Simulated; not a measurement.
Relaxing RbRe2

Level of theory: DFT PBE, scalar-relativistic, plane waves, PAW. Cutoff 420 eV, Γ-centred k mesh, Gaussian smearing, no spin polarisation in the final step.

The start puts RbRe2 on the sites of a reported MgGa2 cell (P6_3/mmc, No. 194), with Rb in place of Mg, Re in place of Ga, at a guessed volume.

```yaml
crystal:
  lattice:
    - [4.70582, 0.00000, 0.00000]
    - [-2.35291, 4.07536, 0.00000]
    - [0.00000, 0.00000, 7.56529]
  atoms:
    - { symbol: Rb, position: [0.00000, 0.00000, 0.25000] }
    - { symbol: Rb, position: [0.00000, 0.00000, 0.75000] }
    - { symbol: Re, position: [0.33333, 0.66667, 0.45000] }
    - { symbol: Re, position: [0.66667, 0.33333, 0.95000] }
    - { symbol: Re, position: [0.33333, 0.66667, 0.05000] }
    - { symbol: Re, position: [0.66667, 0.33333, 0.55000] }
```

Cell and atoms relax at zero pressure; the relaxation can't lower the symmetry of the start. After a coarse first stage the cell is made exact in the group found at 0.06 Å.

Energies over the elements count from the elements' standard structures at the same level, with no empirical corrections.

(1) Which crystal results?

(2) What are its volume, energy, density and gap?

Answers

(1) It keeps P6_3/mmc (No. 194), but not the shape of the type it started on. Conventional cell: a = 3.670 Å, c = 15.220 Å. Rb has 6 Rb at 3.67 Å and 6 Re at 3.88 Å; Re is coordinated by 3 Re at 2.39 Å.

```
Rb Re
1.0
     3.67005    0.00000    0.00000
    -1.83502    3.17835    0.00000
     0.00000    0.00000   15.22032
Rb Re
2 4
Direct
  0.00000 0.00000 0.25000
  0.00000 0.00000 0.75000
  0.33333 0.66667 0.46383
  0.66667 0.33333 0.96383
  0.33333 0.66667 0.03617
  0.66667 0.33333 0.53617
```

(2) The volume per atom is 29.59 Å³ and the density is 8.57 g/cm³. The energy over the elements is 1.25 eV/atom. The gap on the 12×12×4 mesh is 0 eV (a metal).

The final run used a 12×12×4 mesh on its 6-atom cell and 0.10 eV smearing. For metals, differences of a few meV/atom aren't resolved. Spin–orbit coupling is left out. A structure relaxed within its symmetry needn't be a true minimum.

Cost: 3 runs of about 3.7 core-minutes in all, on Intel Xeon (Ice Lake) (shared hosts).